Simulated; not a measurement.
# Structures of FeB$_{3}$: which is lowest?

Plane-wave DFT with scalar-relativistic PAW potentials, cutoff 420 eV, Γ-centred meshes chosen by cell and gap, Gaussian smearing with energies taken to zero width. Every cell was relaxed (cell and atoms) in a run of its own, within the symmetry of its start. Functional: PBE.

Relaxed structures (starts from databases or built by putting these elements on another compound's sites):
A. I4/mmm, 4 atoms in the computed cell, a = 2.922 Å, c = 6.329 Å; sites (symmetry × multiplicity) Fe 4/mmm × 2, B -4m2 × 4 + 4/mmm × 2; start: built
B. Ama2, 8 atoms in the computed cell, a = 3.811 Å, b = 5.034 Å, c = 5.659 Å; sites (symmetry × multiplicity) Fe m.. × 4, B ..2 × 4 + m.. × 4 + m.. × 4; start: built
C. Pm-3n, 8 atoms in the computed cell, a = 3.800 Å; sites (symmetry × multiplicity) Fe m-3. × 2, B -4m.2 × 6; start: built

Problem. Rank them by energy. Could pressure change the order?

Solution.
| structure | group | E − E(lowest) (meV/atom) | V (Å³/atom) | gap on mesh (eV) |
| --- | --- | --- | --- | --- |
| B | Ama2 | 0.0 | 6.79 | 0.00 |
| C | Pm-3n | 58 | 6.86 | 0.00 |
| A | I4/mmm | 114 | 6.75 | 0.00 |

B is lowest, 58 meV/atom under C. The two lowest differ in volume by under 3 %, too little for a first-order estimate of what pressure does to that pair (other pairs aren't weighed here); with rigid cells even 3 % in favour of the higher one would need about 46 GPa. Other structures may lie lower than all of these, and vibrations aren't counted.

Spin polarisation was left out, and a magnetic state may lie lower.

Cost: 3 timed runs behind this (PBE cell relaxation; inputs of 4 to 8 atoms) needed 25 s to 2.1 min of wall time each, on one thread of Arm Neoverse V1 or Intel Xeon Platinum 8488C (Sapphire Rapids). Launch command: `dft run input.yaml --threads 1 --pin off --max-ram 2560MiB --backend cpu --events-out ev --progress --plain --runs-dir out`. The hosts were shared, so the times are rough. The program was a development build.
